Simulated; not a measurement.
Energy, volume and coordination in SiC5

Level of theory: DFT PBE, scalar-relativistic, plane waves, PAW. All cells share a 420 eV cutoff and Γ-centred k meshes spaced about 0.3 Å⁻¹ or finer (0.25 for metals, 2π included). No spin polarisation.

Temperature and zero-point effects are left out. Rows are sorted by volume; energies count from the lowest form computed. Coordination counts C atoms around Si (those within 1.25 times the shortest such distance or 1.15 times the sum of covalent radii, 1.27 where that leaves under three).

```csv
row,form,source,atoms,coordination,V (Å³/atom),gap on mesh (eV),ΔE (meV/atom)
1,I-4m2,invented,6,Si 4,7.2,1.50,?
2,P3m1,invented,6,Si 4,7.3,1.24,119
3,P6_3/mcm,invented,12,Si 3,11.8,0,0
4,R32,invented,6,Si 3,13.9,0,2
5,P-62m,invented,6,Si 3,14.3,0,3
```

The cell of row 1:

```yaml
crystal:
  lattice:
    - [-1.35089, 1.35089, 5.92413]
    - [1.35089, -1.35089, 5.92413]
    - [1.35089, 1.35089, -5.92413]
  atoms:
    - { symbol: Si, position: [0.00000, 0.00000, 0.00000] }
    - { symbol: C, position: [0.10268, 0.60268, 0.50000] }
    - { symbol: C, position: [0.67542, 0.67542, 0.00000] }
    - { symbol: C, position: [0.39732, 0.89732, 0.50000] }
    - { symbol: C, position: [0.32458, 0.32458, 0.00000] }
    - { symbol: C, position: [0.75000, 0.25000, 0.50000] }
```

**Question.** Estimate the missing energy, and say where the row ranks.

**Answer.** 83 meV/atom, which puts it above row 5 and below row 2. Counting C atoms around Si, row 1 has Si 4 and the lowest form (row 3) has Si 3. Row 1 and the lowest form (row 3) both hold C–C nets.

An observed structure of this formula, if there is one, may be missing.

No dispersion correction is applied, so the spacing and binding between layers, chains or molecules are poorly described (P6_3/mcm, R32, P-62m), and this can change margins and order among such cells. Kohn–Sham gaps at this level usually fall short of measured ones. The zero gap of P6_3/mcm, R32, P-62m may come from the functional, which often closes small gaps, or the cell may be a true semimetal. Cells relaxed within their symmetry can be saddle points. Some candidate types were left out of the draw beforehand, so a known form may be missing.

Wall-clock times, where recorded: PBE cell relaxation (10 runs, 6 to 12 atoms), 14 s to 3.2 min each on one thread; PBE phonon run, 7.7 min on 3 threads. They ran on Arm Neoverse V2. Launch command of the longest: `dft run input.yaml --threads 3 --pin off --max-ram 7680MiB --backend cpu --events-out ev --progress --plain --runs-dir out`. This isn't a like-for-like benchmark. The hosts were shared, and the program was a development build.
